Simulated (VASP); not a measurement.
# Free atom by spin multiplicity for 7 free atoms

PBE, fixed spin multiplicity, VASP 6.6.1. Vacuum (Å): 15; k mesh: 1 × 1 × 1; ENCUT (eV): 700.

| System | Unpaired electrons plus one, at the lowest energy |
|---|---|
| O | 3 |
| S | 3 |
| Ga | 2 |
| As | 4 |
| Mo | 7 |
| In | 2 |
| Hg | 1 |

Limits: A fixed number of unpaired electrons doesn't make a pure spin state.

## Input for In

INCAR.step1:
```
ALGO = All
EDIFF = 1E-5
ENCUT = 700
GGA = PE
ISMEAR = 0
ISPIN = 2
ISYM = 0
LASPH = T
LCHARG = F
LMAXMIX = 4
LORBIT = 11
LREAL = F
LWAVE = F
MAGMOM = 1
NBANDS = 16
NELM = 70
NUPDOWN = 1
PREC = Accurate
SIGMA = 0.002
```

INCAR.step2, as INCAR.step1 but for:
```
- MAGMOM = 1
- NUPDOWN = 1
+ MAGMOM = 3
+ NUPDOWN = 3
```

INCAR.step3 changes the same tags again: MAGMOM = 5; NUPDOWN = 5.

KPOINTS:
```
k-points
0
Gamma
  1 1 1
```

POSCAR:
```
In
1.0
   15.0000000000      0.0000000000      0.0000000000
    0.0000000000     15.3000000000      0.0000000000
    0.0000000000      0.0000000000     15.6000000000
In
1
Direct
    0.5000000000      0.5000000000      0.5000000000
```

Commands (each step's output is kept before the next begins):
```
cat potpaw_PBE.64/In_d/POTCAR > POTCAR
cp INCAR.step1 INCAR
mpirun -np 4 vasp_gam > vasp.out
rm WAVECAR CHG
cp INCAR.step2 INCAR
mpirun -np 4 vasp_gam > vasp.out
rm WAVECAR CHG
cp INCAR.step3 INCAR
mpirun -np 4 vasp_gam > vasp.out
```

Cost: 7 timed runs behind this took 5.9 to 21 min of wall time each (median 15 min), on 4 MPI ranks of various AMD EPYC and Intel Xeon processors. The hosts were shared with other jobs.
